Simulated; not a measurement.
The calculation used DFT PBE, scalar-relativistic, plane waves, PAW. Cutoff 420 eV, Γ-centred meshes of about 0.25 Å⁻¹ or finer for metals and 0.3 Å⁻¹ for insulators (2π included), Gaussian smearing. No spin polarisation.

Temperature and zero-point effects are left out.

Two relaxed structures of ZrNb2N3:

A.

Space group I4/mmm (No. 139). a = 3.165 Å, b = 3.165 Å, c = 13.514 Å, α = 90.00°, β = 90.00°, γ = 90.00°
| atom | site | symmetry | x | y | z |
| --- | --- | --- | --- | --- | --- |
| Zr | 2a | 4/mmm | 0.0000 | 0.0000 | 0.0000 |
| Nb | 4e | 4mm | 0.0000 | 0.0000 | 0.3255 |
| N | 4e | 4mm | 0.5000 | 0.5000 | 0.3355 |
| N | 2b | 4/mmm | 0.5000 | 0.5000 | 0.0000 |

B.

Space group R-3m:H (No. 166). a = 3.064 Å, b = 3.064 Å, c = 24.712 Å, α = 90.00°, β = 90.00°, γ = 120.00°
```csv
atom,site,symmetry,x,y,z
Zr,3a,-3m,0.0000,0.0000,0.0000
Nb,6c,3m,0.0000,0.0000,0.7771
N,3b,-3m,0.6667,0.3333,0.8333
N,6c,3m,0.6667,0.3333,0.9423
```

Question: Which is lower in energy, and by how much?

Answer: B is lower, by 47 meV/atom. A has Zr and Nb ordered on rock salt sites, space group I4/mmm (No. 139), 11.3 Å³/atom and no gap on its mesh; B has space group R-3m (No. 166), 11.2 Å³/atom and no gap. Counting N atoms around Nb and Zr (those within 1.25 times the shortest such distance or 1.15 times the sum of covalent radii, 1.27 where that leaves under three), A and B both have Zr 6, Nb 6. Both come from trial cells of a structure search.

Cells relaxed within their symmetry can be saddle points.

Wall-clock times, where recorded: PBE cell relaxation (2 runs, 6 atoms), 2.8 to 3.9 min each on one thread; PBE phonon run, 19 min on 3 threads. They ran on Arm Neoverse V1. Launch command of the longest: `dft run input.yaml --threads 3 --pin off --max-ram 7680MiB --backend cpu --events-out ev --progress --plain --runs-dir out`. The times give a sense of scale, and aren't a controlled comparison. The hosts were shared, so the times are rough. The program was a development build.
